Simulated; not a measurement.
Piezoelectric tensor of AlGa3O6

The calculation used DFT PBE, scalar-relativistic, plane waves, PAW. Plane waves to 420 eV; Γ-centred k mesh 8×8×4; fixed occupations. No spin polarisation.

Relaxed structure:
```
CELL_PARAMETERS angstrom
6.18370 -1.52643 0.00086
6.18370 1.52643 0.00086
-1.35973 0.00000 5.65976
ATOMIC_POSITIONS crystal
Al 0.08921 0.08921 0.79336
Ga 0.91032 0.91032 0.20469
Ga 0.65776 0.65776 0.31304
Ga 0.34290 0.34290 0.68510
O 0.83716 0.83716 0.89021
O 0.15937 0.15937 0.09960
O 0.51022 0.51022 0.74795
O 0.49590 0.49590 0.25989
O 0.17139 0.17139 0.57065
O 0.82576 0.82576 0.43552
```

The structure comes from a generated guess, relaxed at this level; another structure or a mixture of phases may lie lower.

(1) Give the relaxed-ion proper piezoelectric stress tensor e_iJ (C/m², Voigt columns xx yy zz yz xz xy).

(2) With the elastic constants (GPa, Voigt order)
C11 = 218.0, C12 = 114.7, C13 = 115.3, C15 = -18.4, C22 = 330.9, C23 = 67.8, C25 = 12.3, C33 = 328.7, C35 = 7.8, C44 = 46.7, C46 = 12.9, C55 = 70.4, C66 = 93.7 GPa; the others vanish.
find the strain coefficients d = e·C⁻¹ (pC/N).

## Answers

(1)
```
x   -0.076 -0.103 -0.103  0.000  0.109  0.000
y    0.000  0.000  0.000 -0.154  0.000  0.034
z    0.186 -0.034 -0.124  0.000 -0.163  0.000
```
Signs follow the orientation of the cell as given.

(2)
```
x    0.16 -0.36 -0.33  0.00  1.69  0.00
y    0.00  0.00  0.00 -3.53  0.00  0.85
z    1.23 -0.32 -0.70  0.00 -1.85  0.00
```
